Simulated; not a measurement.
**Ag: levels along high-symmetry lines**

```yaml
crystal:
  lattice:
    - [2.75145, 0.00000, 0.00000]
    - [0.00000, 2.75145, 0.00000]
    - [0.00000, 0.00000, 2.75145]
  atoms:
    - { symbol: Ag, position: [0.00000, 0.00000, 0.00000] }
```

The structure comes from a relaxation in the same program, started in the sc type, and has space group Pm-3m. Whether it is a known phase or the ground state wasn't checked.

Theory: DFT, r2SCAN, all-electron LAPW, scalar-relativistic.

Sampling and basis: a Γ-centred 12×12×12 k mesh, Fermi–Dirac smearing of 0.05 eV, basis error target 0.25 meV/atom, no spin polarisation.

Points in fractions of the reciprocal vectors of this cell: Γ (0, 0, 0), X (0, 0.5, 0), M (0.5, 0.5, 0), R (0.5, 0.5, 0.5). The path joins them by straight lines in the order Γ–X–M–Γ–R–X–R–M; legs that retrace an earlier one aren't tabulated. Energies are in eV from the Fermi level.

Metal or insulator at this level of theory?

No gap opens: metallic or semimetallic.

Tabulate bands 12 to 17, counted from the lowest band of the run, along the path.


```tsv
k (1/Å)	point	band 12	band 13	band 14	band 15	band 16	band 17
0.00	Γ	-6.07	-3.15	-3.15	-3.15	14.31	14.31
0.23		-5.89	-3.25	-3.25	-3.14	12.37	14.65
0.46		-5.11	-3.50	-3.50	-3.12	9.24	15.61
0.69		-3.79	-3.79	-3.72	-3.09	6.19	17.02
0.91		-4.02	-4.02	-3.07	-1.90	3.41	17.59
1.14	X	-4.10	-4.10	-3.06	-0.42	1.62	17.40
1.37		-4.39	-4.08	-3.15	0.00	1.69	16.74
1.60		-4.52	-4.04	-3.38	1.01	1.93	14.63
1.83		-3.99	-3.65	-3.56	2.25	2.43	11.64
2.06		-3.95	-3.85	-2.70	3.30	3.44	8.94
2.28	M	-3.93	-3.93	-2.36	4.02	4.02	7.55
2.61		-3.88	-3.86	-2.97	1.51	4.97	8.68
2.93		-4.13	-3.72	-3.67	-1.62	7.13	9.40
3.25		-4.85	-3.54	-3.49	-3.43	9.81	10.65
3.58		-5.84	-3.34	-3.25	-3.23	12.61	12.68
3.90	Γ	-6.07	-3.15	-3.15	-3.15	14.31	14.31
4.29		-5.81	-3.33	-3.33	-3.33	12.90	12.90
4.69		-4.76	-3.85	-3.85	-2.79	10.96	10.96
5.08		-4.69	-3.88	-3.88	0.51	9.68	9.68
5.48		-5.28	-2.81	-2.81	5.13	8.99	8.99
5.88	R	-5.53	-2.30	-2.30	8.74	8.74	8.74
6.20		-5.29	-2.79	-2.50	6.69	7.34	9.72
6.52		-4.67	-3.84	-3.09	4.06	4.75	12.15
6.84		-4.62	-4.30	-3.66	2.31	2.45	14.77
7.17		-4.47	-4.25	-3.25	0.41	1.78	16.75
7.49	X	-4.10	-4.10	-3.06	-0.42	1.62	17.40
9.11	R	-5.53	-2.30	-2.30	8.74	8.74	8.74
9.33		-5.41	-2.64	-2.31	8.08	8.08	8.51
9.56		-5.06	-3.47	-2.32	6.75	6.75	8.10
9.79		-4.58	-4.38	-2.34	5.40	5.40	7.79
10.02		-4.13	-4.13	-2.35	4.40	4.40	7.61
10.25	M	-3.93	-3.93	-2.36	4.02	4.02	7.55
```

The run behind this took 10 s (wall time) on one thread (processor not recorded). The command was `dft run input.yaml --threads 1 --pin off --max-ram 2048MiB --backend cpu --events-out ev --progress --plain --runs-dir out`. The program was a development build.
